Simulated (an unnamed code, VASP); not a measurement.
## In28P27 (start site: In_i (6-fold void)) in two plane-wave programs

Wanted: the spread between two codes on one cell, functional and k mesh. The cell is taken from a series of runs on this material, whose earlier steps may have relaxed, scaled, displaced or heated it; both programs get it as it stands.

Method: plane waves, with VASP 6.6.1 beside it; PBEsol, in the unnamed code.

### 1. Starting point

The cell holds 55 atoms: 28 In and 27 P. Its edges and angles: a = 12.532 Å, b = 12.532 Å, c = 12.532 Å, α = 60.0°, β = 60.0°, γ = 60.0°. It derives from InP (InP (F-43m)). Nearest the centre at fractional (0.708, 0.208, 0.208): In28 at 1.26 Å, P47 at 2.49 Å, P50 at 2.50 Å, P48 at 2.51 Å, In22 at 2.60 Å, In20 at 2.60 Å, In23 at 2.60 Å, In14 at 3.86 Å. The cell carries charge +1.

As a file:

```cif
data_structure
_symmetry_space_group_name_H-M 'P 1'
_symmetry_Int_Tables_number 1
_cell_length_a 12.5318
_cell_length_b 12.5318
_cell_length_c 12.5318
_cell_angle_alpha 60.000
_cell_angle_beta 60.000
_cell_angle_gamma 60.000
_cell_volume 1391.64
loop_
_atom_site_label
_atom_site_type_symbol
_atom_site_fract_x
_atom_site_fract_y
_atom_site_fract_z
_atom_site_occupancy
In1 In 0.00725 0.99161 0.99191 1
In2 In 0.00723 0.99172 0.34310 1
In3 In 0.99857 0.99904 0.66819 1
In4 In 0.00727 0.34287 0.99195 1
In5 In 0.99912 0.33421 0.33450 1
In6 In 0.99894 0.33407 0.66634 1
In7 In 0.99860 0.66790 0.99931 1
In8 In 0.99889 0.66605 0.33439 1
In9 In 0.99831 0.66783 0.66812 1
In10 In 0.34146 0.99723 0.99756 1
In11 In 0.33261 0.99898 0.33436 1
In12 In 0.33218 0.99886 0.66810 1
In13 In 0.33265 0.33406 0.99929 1
In14 In 0.33103 0.33401 0.33437 1
In15 In 0.33241 0.33383 0.66810 1
In16 In 0.33217 0.66778 0.99918 1
In17 In 0.33236 0.66785 0.33412 1
In18 In 0.33174 0.66703 0.66737 1
In19 In 0.66177 0.99735 0.99769 1
In20 In 0.65618 0.99132 0.34330 1
In21 In 0.66144 0.99717 0.67756 1
In22 In 0.65622 0.34296 0.99166 1
In23 In 0.65629 0.34290 0.34318 1
In24 In 0.66376 0.33394 0.66821 1
In25 In 0.66144 0.67726 0.99748 1
In26 In 0.66374 0.66789 0.33425 1
In27 In 0.66356 0.66763 0.66803 1
In28 In 0.83158 0.16756 0.16793 1
P29 P 0.08746 0.08205 0.08225 1
P30 P 0.08347 0.08517 0.41905 1
P31 P 0.08316 0.08528 0.74643 1
P32 P 0.08351 0.41876 0.08545 1
P33 P 0.08217 0.41719 0.41748 1
P34 P 0.08332 0.41872 0.74639 1
P35 P 0.08316 0.74613 0.08560 1
P36 P 0.08327 0.74615 0.41901 1
P37 P 0.08227 0.75029 0.75055 1
P38 P 0.41423 0.08472 0.08502 1
P39 P 0.41074 0.08523 0.41906 1
P40 P 0.41398 0.08449 0.75006 1
P41 P 0.41078 0.41872 0.08559 1
P42 P 0.41077 0.41872 0.41898 1
P43 P 0.41501 0.41760 0.75056 1
P44 P 0.41399 0.74974 0.08480 1
P45 P 0.41498 0.75025 0.41793 1
P46 P 0.41487 0.75020 0.75052 1
P47 P 0.74649 0.08209 0.08245 1
P48 P 0.74637 0.08188 0.42372 1
P49 P 0.74920 0.08458 0.75013 1
P50 P 0.74644 0.42341 0.08218 1
P51 P 0.75008 0.41877 0.41908 1
P52 P 0.75012 0.41862 0.74626 1
P53 P 0.74923 0.74979 0.08490 1
P54 P 0.75006 0.74591 0.41899 1
P55 P 0.74895 0.74967 0.74999 1
```

### 2. The unnamed code: single point, PBEsol

The unnamed code runs on its PAW soft_1 files.

With cell and atoms fixed, the geometry can't cause a difference; cores, projectors, grids and the points listed under the comparison can.

input.yaml

```yaml
crystal:
  checkpoint: "../qp1_M2.relax.run"
  host: checkpoint
total_charge: 1
basis:
  ecutwfc: 420
  xc_grid: 2
hamiltonian:
  xc: pbesol
  pseudopotentials: { kind: paw, paw: { folder: soft_1 }, xc_functional: pbe }
kpoints:
  mp_grid: { grid: [2, 2, 2], shift: [0.5, 0.5, 0.5] }
magnetization:
  spin_polarized: true
  initial_magnetization: 2
  spin_locking: { lock_magnetization: hard }
scf:
  occupations: { method: fermi_dirac, width: 0.01 }
  max_iter: 80
output:
  forces: true
  eigenvalues: true
  charged_corrections:
    epsilon: 11.88
    static_epsilon: 14.87
    defect_position: [0.708333, 0.208333, 0.208333]
  eigenstates: { localisation: true }
  populations: true
  efg: {}
  band_densities: [{ bands: [v1, v1] }, { bands: [c1, c1] }]
  write_density: true
  write_potential: true
  volumetric_format: npy
  elf: true
checkpoint:
  write: "../qp1_M2.pbesol.run"
  compress: false
  write_wavefunctions: false
  write_every: 100000
```

Launch:

```
> dft run input.yaml --threads 10 --pin off --max-ram 37683MiB --backend cuda --events-out ev --progress --plain --runs-dir out
```

Numbers of over 12 decimals in the logs are rounded to 6 here.

Log:

```text
crystal.checkpoint: the structure is that of <dir>, a `relax` run, at its step 10: its result, under r2scan at a charge of 1 e; 55 atoms read, 1 with a starting moment; this deck's functional is pbesol; this run starts in the magnetic order that was found there; no density is read with it (checkpoint.read); crystal.structure_sha256 for this input is
In: output.efg is read without spin–orbit coupling, which moves field gradients at and beside such atoms by some per cent and up to a factor of two; PAW files take it under magnetization.noncollinear and magnetization.spin_orbit
Engine: dft, x86_64-unknown-linux-gnu
Pseudopotentials: kind: paw
Pseudopotential: In, paw, valence charge 13, recommended cutoff 420 eV (normal), soft_1/In.paw
Pseudopotential: P, paw, valence charge 5, recommended cutoff 420 eV (normal), soft_1/P.paw
Functional definition: PBEsol
  exchange = pbesol_x
  correlation = pbesol_c
device memory: the entry about to start is reckoned to put 28.3 GiB on a device that reports 78.6 GiB free
GPU FFT provider: cuFFT
GPU libraries: cuBLAS 13.8.2, cuFFT 12.4.0, cuSOLVER 12.3.4
Crystal: 55 atoms, lattice volume = 1391.641 Å³
Basis set: ecut = 420 eV, 27317 PW (Γ), exchange–correlation on 180×180×180 points (8 copies of the dense FFT grid, shifted against one another)
Bands: 305, of which v1, the nominal top of the filled ones, is band 249 counted from 1 (248 counted from 0)
Symmetry: 1 space group operations
Space group: P1 (ITA 1), of the structure as read, at distance tolerance 1.1e-4 Å
Magnetic group: BNS 1.1 (UNI 1), of the structure as read, at distance tolerance 1.1e-4 Å
k-points: 4 of 8 (time reversal used)
Non-local potential: In, projectors of the file, l = 0: 2, l = 1: 2, l = 2: 2, l = 3: 1
Non-local potential: P, projectors of the file, l = 0: 2, l = 1: 2, l = 2: 1
PAW form: soft (Blöchl's): semilocal exchange-correlation on the pseudo side does not see the compensation charge
PAW frozen core: In, regenerated for the run's functional, and the local potential with it (the file was generated under x = pbe(κ = 0.804, μ = 0.219515), c = pbe(β = 0.066725))
PAW frozen core: P, regenerated for the run's functional, and the local potential with it (the file was generated under x = pbe(κ = 0.804, μ = 0.219515), c = pbe(β = 0.066725))
PAW one-centre angular grid: In, 590 points (default); XC on 64 Gauss nodes
PAW one-centre angular grid: P, 110 points (default); XC on 64 Gauss nodes
Initial density: superposition of atomic densities (chi_scale 0.1, normalization cell)
Starting moments: Σ|m| = 2 μB on 1 of 55 sites
Initial wavefunctions: pseudopotential atomic-orbital guess
GPU buffer pool allocated for 729000 grid points (all kernels)
GPU transforms: local potential and band sums: pruned to the plane-wave sphere, on 90×90×90
Functional: x = pbesol(κ = 0.804, μ = 0.123457), c = pbesol(β = 0.046)
SCF iter   1: F=—  HF=-174718.876683 eV  |F-HF|=—  |Δ(HF+E_count)|=         —  Δρ=2.29e-2 (↑2.29e-2 ↓2.19e-2)  dr2=3.17e1  dr2_m=2.06e0  M=2.000 μB ∫|m|=2.003 μB  β_m=0.30  ethr=3.10e-3  ⟨swp⟩=9.0  Hψ=11725  notcnv=0
preconditioner: auto → Resta (q_TF=auto, 2.299 Å⁻¹)  ε∞=4.0  [insulator: Δε(μ)=0.089 eV  Ē_g=12.808 eV  σ=0.010 eV  W_gap=0.66  n_scr=282 (ndim 8)  ℏωp=22.2 eV  f_vac=0.000  D(μ)=16.68/eV (n_scr^D=64)  ε∞_Penn≈4.0]
spin=Collinear: Resta preconditioning applied to the charge; magnetization (m = ρ↑ − ρ↓) channel mixes plain (no charge-response kernel on spin).
SCF iter   2: F=—  HF=-174712.817930 eV  |F-HF|=—  |Δ(HF+E_count)|=    6.06e0  Δρ=1.57e-2 (↑1.57e-2 ↓1.54e-2)  dr2=1.26e1  dr2_m=1.04e0  M=2.000 μB ∫|m|=2.010 μB  β_m=0.56  ethr=3.10e-3  ⟨swp⟩=2.1  Hψ=3318  notcnv=0  defer=376
SCF iter   3: F=—  HF=-174709.671443 eV  |F-HF|=—  |Δ(HF+E_count)|=    3.15e0  Δρ=3.24e-3 (↑3.22e-3 ↓3.24e-3)  dr2=4.43e-1  dr2_m=2.73e-2  M=2.000 μB ∫|m|=2.024 μB  β_m=0.69  ethr=2.53e-3  ⟨swp⟩=3.8  Hψ=3063  notcnv=0  defer=376
SCF iter   4: F=—  HF=-174709.674627 eV  |F-HF|=—  |Δ(HF+E_count)|=   3.18e-3  Δρ=6.61e-4 (↑6.61e-4 ↓6.19e-4)  dr2=3.72e-2  dr2_m=2.25e-4  M=2.000 μB ∫|m|=2.027 μB  β_m=0.79  ethr=8.90e-5  ⟨swp⟩=3.5  Hψ=3640  notcnv=0  defer=391
SCF iter   5: F=—  HF=-174709.688541 eV  |F-HF|=—  |Δ(HF+E_count)|=   1.39e-2  Δρ=2.31e-4 (↑2.20e-4 ↓2.31e-4)  dr2=5.94e-3  dr2_m=5.67e-5  M=2.000 μB ∫|m|=2.029 μB  β_m=0.88  ethr=7.48e-6  ⟨swp⟩=4.5  Hψ=3491  notcnv=0  defer=391
SCF iter   6: F=—  HF=-174709.691890 eV  |F-HF|=—  |Δ(HF+E_count)|=   3.35e-3  Δρ=1.01e-4 (↑1.01e-4 ↓9.56e-5)  dr2=9.39e-4  dr2_m=1.52e-6  M=2.000 μB ∫|m|=2.030 μB  β_m=0.87  ethr=1.19e-6  ⟨swp⟩=3.1  Hψ=4192  notcnv=0  defer=391
SCF iter   7: F=—  HF=-174709.690924 eV  |F-HF|=—  |Δ(HF+E_count)|=   9.67e-4  Δρ=1.62e-5 (↑1.61e-5 ↓1.62e-5)  dr2=1.21e-5  dr2_m=2.83e-7  M=2.000 μB ∫|m|=2.030 μB  β_m=0.94  ethr=1.89e-7  ⟨swp⟩=3.4  Hψ=4542  notcnv=0  defer=391
[...]
k-point 2 ↑: bands = [... 245 lower, 6.3277, 6.3938, 6.5712, 7.5568, 8.5338, 8.6624, 8.7378, 8.8513, ... 52 higher]
  k-point 3 ↓: bands = [... 245 lower, 6.3476, 6.4233, 6.5897, 7.6972, 8.6139, 8.6966, 8.7769, 8.8852, ... 52 higher]
--- Löwdin populations: 55 sites ---
  site symbol       q [e]    m [muB]
     0     In     12.6784     0.0323
     1      P      5.2204     0.0646
     2     In     12.6812     0.0344
     3      P      5.2284     0.0165
     4     In     12.6952     0.0199
     5      P      5.2278     0.0147
     6     In     12.6812     0.0344
     7      P      5.2284     0.0165
     8     In     12.6936     0.0177
     9      P      5.2313     0.0147
    10     In     12.6913     0.0150
    11      P      5.2288     0.0166
    12     In     12.6952     0.0199
    13      P      5.2278     0.0147
    14     In     12.6913     0.0150
    15      P      5.2288     0.0167
    16     In     12.6940     0.0186
    17      P      5.2339     0.0103
    18     In     12.7099     0.0944
    19      P      5.2267     0.0368
    20     In     12.6952     0.0199
    21      P      5.2278     0.0147
    22     In     12.6942     0.0191
    23      P      5.2266     0.0281
[...]
47      P      5.2278     0.0147
    48     In     12.7100     0.0941
    49      P      5.2267     0.0369
    50     In     12.6952     0.0199
    51      P      5.2278     0.0147
    52     In     12.6942     0.0191
    53      P      5.2266     0.0282
    54     In     12.7311     0.3232
  spilling = 0.002812 (of n_electrons = 498.000000)
--- Band densities, each state counted as filled ---
  window                                       electrons  max residual (eV)  cut levels
  bands: [v1, v1]                    1.000000 + 1.000000             1.2e-4           0
  bands: [c1, c1]                    1.000000 + 1.000000             1.6e-4           0
```

Run time: 14 s. Hardware: 1 × NVIDIA H100 80GB HBM3 with 10 threads of AMD EPYC 7R13 (Zen 3), shared host; peak memory 2.8 GiB.

### 3. VASP: single point, PBEsol

The same cell, functional, mesh and smearing now go to VASP, with its own data sets.

Lines of VASP's logs that name or quote its potential files are left out.

INCAR

```
SYSTEM = In28P27
PREC = Accurate
ENCUT = 400
EDIFF = 1E-06
NELM = 200
ISMEAR = -1
SIGMA = 0.01
LREAL = Auto
ALGO = Normal
GGA = PS
NELECT = 498
NBANDS = 288
ISPIN = 2
MAGMOM = 0.01 0.01 0.01 0.01 0.01 0 0.01 0 0.01 0.03 0.01 0.01 0.01 0 0.01 0.01 0.01 0.01 0.03 0.01 0.03 0.01 0.01 0.01 0.03 0.01 0.01 0.14 0.05 0.01 0.01 0.01 0.01 0.01 0.01 0.01 0.01 0.02 0.01 0.02 0.01 0.01 0.01 0.02 0.01 0.01 0.06 0.05 0.02 0.05 0.01 0.01 0.02 0.01 0.02
LORBIT = 11
LWAVE = .FALSE.
LCHARG = .FALSE.
ISIF = 2
ISYM = 0
NUPDOWN = 2
LASPH = .TRUE.
GGA_COMPAT = .FALSE.
KPAR = 4
```

POSCAR

```
In28P27
1.0
    0.0000000000      8.8613328997      8.8613328997
    8.8613328997      0.0000000000      8.8613328997
    8.8613328997      8.8613328997      0.0000000000
In P
28 27
Direct
    0.0072467051      0.9916109085      0.9919149401
    0.0072258445      0.9917157938      0.3430956863
    0.9985737316      0.9990414872      0.6681856319
    0.0072654513      0.3428687763      0.9919465030
    0.9991182749      0.3342094495      0.3344969464
    0.9989379349      0.3340743354      0.6663404788
    0.9986027719      0.6678988747      0.9993074616
    0.9988918107      0.6660541961      0.3343922215
    0.9983065646      0.6678254975      0.6681225279
    0.3414576388      0.9972274880      0.9975567153
    0.3326085150      0.9989810934      0.3343600712
    0.3321814488      0.9988616575      0.6681020124
    0.3326537906      0.3340631354      0.9992941074
    0.3310277500      0.3340140141      0.3343718517
    0.3324125870      0.3338263890      0.6681008841
    0.3321745939      0.6677779496      0.9991755744
    0.3323612112      0.6678493838      0.3341216605
    0.3317395865      0.6670340585      0.6673729171
    0.6617656878      0.9973462242      0.9976889237
    0.6561751929      0.9913220559      0.3432992627
    0.6614376898      0.9971692300      0.6775643657
    0.6562189321      0.3429580149      0.9916610997
    0.6562918452      0.3428964778      0.3431817498
    0.6637577804      0.3339395121      0.6682140948
    0.6614410810      0.6772623938      0.9974835932
    0.6637359074      0.6678902486      0.3342480934
    0.6635609168      0.6676341929      0.6680261451
    0.8315784453      0.1675591964      0.1679316770
    0.0874569442      0.0820459670      0.0822536166
    0.0834694241      0.0851661051      0.4190520270
    0.0831623444      0.0852839732      0.7464311651
    0.0835114554      0.4187611903      0.0854501089
    0.0821686147      0.4171897180      0.4174848591
    0.0833197035      0.4187155686      0.7463929193
    0.0831550885      0.7461325275      0.0856001008
    0.0832651945      0.7461452133      0.4190063289
    0.0822719089      0.7502882245      0.7505505305
    0.4142342573      0.0847161748      0.0850179500
    0.4107398181      0.0852254377      0.4190579996
    0.4139820584      0.0844942106      0.7500603110
    0.4107823859      0.4187166111      0.0855876691
    0.4107718004      0.4187169399      0.4189848570
    0.4150061261      0.4175976935      0.7505629949
    0.4139866122      0.7497394042      0.0847960203
    0.4149778641      0.7502490079      0.4179321371
    0.4148710991      0.7502023842      0.7505201394
    0.7464871349      0.0820876181      0.0824527668
    0.7463652321      0.0818823982      0.4237189561
    0.7492000431      0.0845762371      0.7501279898
    0.7464428262      0.4234066964      0.0821815142
    0.7500778046      0.4187672705      0.4190831434
    0.7501222956      0.4186156173      0.7462569378
    0.7492288679      0.7497904246      0.0848968528
    0.7500586033      0.7459138653      0.4189881072
    0.7489509876      0.7496722193      0.7499870951
```

KPOINTS

```
Points of the shifted mesh
8
Reciprocal
 0.2500000000  0.2500000000  0.2500000000 1
 0.2500000000  0.2500000000  0.7500000000 1
 0.2500000000  0.7500000000  0.2500000000 1
 0.2500000000  0.7500000000  0.7500000000 1
 0.7500000000  0.2500000000  0.2500000000 1
 0.7500000000  0.2500000000  0.7500000000 1
 0.7500000000  0.7500000000  0.2500000000 1
 0.7500000000  0.7500000000  0.7500000000 1
```

PAW data sets: In_d and P (PBE family, release 64).

Launch:

```
> mpirun -np 8 vasp_std
```

Log:

```text
[banner, memory and clock lines left out]
running    8 mpi-ranks, on    1 nodes
[...]
|                                                                             |
|           W    W    AA    RRRRR   N    N  II  N    N   GGGG   !!!           |
|           W    W   A  A   R    R  NN   N  II  NN   N  G    G  !!!           |
|           W    W  A    A  R    R  N N  N  II  N N  N  G       !!!           |
|           W WW W  AAAAAA  RRRRR   N  N N  II  N  N N  G  GGG   !            |
|           WW  WW  A    A  R   R   N   NN  II  N   NN  G    G                |
|           W    W  A    A  R    R  N    N  II  N    N   GGGG   !!!           |
|                                                                             |
|     For optimal performance we recommend to set                             |
|       NCORE = 2 up to number-of-cores-per-socket                            |
|     NCORE specifies how many cores store one orbital (NPAR=cpu/NCORE).      |
|     This setting can greatly improve the performance of VASP for DFT.       |
[...]
DAV:   5    -0.262844386300E+03   -0.35151E+01   -0.34748E+01 12184   0.124E+01BRMIX: very serious problems
 the old and the new charge density differ
 old charge density:   499.00000 new  498.00000
BRMIX: very serious problems
 the old and the new charge density differ
 old charge density:   499.00000 new  498.00000
BRMIX: very serious problems
 the old and the new charge density differ
 old charge density:   499.00000 new  498.00000
BRMIX: very serious problems
 the old and the new charge density differ
 old charge density:   499.00000 new  498.00000
    0.327E+01
DAV:   6    -0.253298367534E+03    0.95460E+01   -0.22437E+01 12168   0.198E+01    0.160E+01
DAV:   7    -0.252655564306E+03    0.64280E+00   -0.98959E+00 13608   0.649E+00    0.548E+00
DAV:   8    -0.252542437094E+03    0.11313E+00   -0.11890E+00 12448   0.402E+00    0.394E+00
DAV:   9    -0.252556290536E+03   -0.13853E-01   -0.15082E-01 12584   0.871E-01    0.187E+00
[...]
DAV:  14    -0.252545954609E+03   -0.26948E-04   -0.33911E-05 10296   0.171E-02    0.310E-02
DAV:  15    -0.252545962397E+03   -0.77882E-05   -0.21179E-05  9480   0.115E-02    0.103E-02
DAV:  16    -0.252545963319E+03   -0.92243E-06   -0.49380E-06  8216   0.577E-03
   1 F= -.25254596E+03 E0= -.25254354E+03  d E =-.483766E-02  mag=     2.0000
```

Hardware: 8 MPI ranks of Intel Xeon Platinum 8488C (Sapphire Rapids), shared host.

From OUTCAR (step 3):

```text
  FREE ENERGIE OF THE ION-ELECTRON SYSTEM (eV)
  ---------------------------------------------------
  free  energy   TOTEN  =      -252.5459633194 eV

  energy  without entropy=     -252.5411256599  energy(sigma->0) =     -252.54354449

 magnetization (x)
# of ion       s       p       d       tot
------------------------------------------
    1        0.013   0.005   0.002   0.019
    2        0.014   0.005   0.002   0.021
    3        0.007   0.002   0.001   0.010
    4        0.014   0.005   0.002   0.021
    5        0.007   0.002   0.000   0.009
    6        0.004   0.002   0.000   0.007
    7        0.007   0.002   0.001   0.010
    8        0.004   0.002   0.000   0.007
    9        0.006   0.002   0.001   0.009
   10        0.020   0.031   0.003   0.054
   11        0.007   0.002   0.001   0.010
   12        0.006   0.002   0.001   0.009
   13        0.007   0.002   0.001   0.010
[...]
--------------------------------------------------
tot          0.629   0.428   0.031   1.088

[... 1 further part left out ...]
```

The run ends at a pressure of -0.59 GPa, with forces up to 0.091 eV/Å.

### 4. Differences

Known differences besides the potentials themselves: VASP starts from the moments at which the unnamed code ended; the cutoff is 420 eV in the unnamed code and 400 eV in VASP (PREC = Accurate, projectors in real space); the unnamed code makes its cores anew for this functional, VASP keeps those of its PBE data sets; site moments are counted in spheres of each program's own size. Total energies have different zeros and are not compared.

Both answers:

```tsv
quantity	unnamed code	VASP	difference
total moment, fixed by the input (μB)	2.00	2.00	0.00
moment on In28 (μB)	0.14	0.21	-0.06
moment on In19 (μB)	0.03	0.06	-0.03
moment on In10 (μB)	0.03	0.05	-0.02
moment on In25 (μB)	0.03	0.05	-0.02
moment on In21 (μB)	0.03	0.05	-0.02
moment on P47 (μB)	0.06	0.04	+0.02
moment on P48 (μB)	0.05	0.04	+0.02
moment on P29 (μB)	0.05	0.04	+0.02
```

Forces on 10 of the 55 atoms, those with the largest forces and the largest differences (eV/Å; atoms numbered as in POSCAR):

```tsv
atom	unnamed code x, y, z	VASP x, y, z
In1	-0.021, -0.014, -0.013	-0.029, -0.014, -0.013
In2	-0.018, 0.029, -0.019	-0.020, 0.036, -0.019
In4	-0.018, -0.019, 0.026	-0.020, -0.018, 0.034
In19	-0.051, -0.048, -0.048	-0.053, -0.052, -0.052
P30	0.036, 0.022, 0.034	0.035, 0.020, 0.033
P32	0.037, 0.034, 0.023	0.036, 0.033, 0.021
P38	0.059, 0.007, 0.006	0.059, 0.007, 0.006
P47	0.047, 0.049, 0.051	0.049, 0.051, 0.052
P49	0.007, 0.005, 0.062	0.007, 0.005, 0.062
P53	0.007, 0.061, 0.005	0.008, 0.061, 0.005
```

The forces differ by 2.1 meV/Å r.m.s., which is 8.7 % of the r.m.s. force of 0.023 eV/Å (both taken over all components). The cell carries a charge of +1 e against a uniform background, so its pressure also hangs on how the neutralising background is counted, and in a defect's cell a gap may be the spacing between its levels. The two runs ended with unlike total or site moments, perhaps in different magnetic states; the other differences may follow from that, so they don't measure the programs' precision.

### 5. Summary of results

| Property | Result |
| --- | --- |
| difference in moment on In28 (single point, PBEsol) | -0.063 μB |

**Reading.** The difference in moment on In28 is -0.063 μB (single point, PBEsol). The runs of the single point, PBEsol pair ended with unlike moments, so it says little about numerical agreement. What causes the difference of the single point, PBEsol pair stays open here. How closely two codes agree says nothing of how well the functional describes the real material.

[Lines on the potential files, build, host, timing and source positions are cut from VASP's logs without a mark.]

[Logs are printed without paths, hosts, clocks, repeated set-up lines and the standing remarks that a program may print on its own settings, such as how far it seeks lower states.]

[Hosts, paths, dates, database ids (printed as entryN), source tags and the programs' standing remarks are cut or masked in the printed files.]

[VASP runs that did not converge can be left out without a line of their own.]
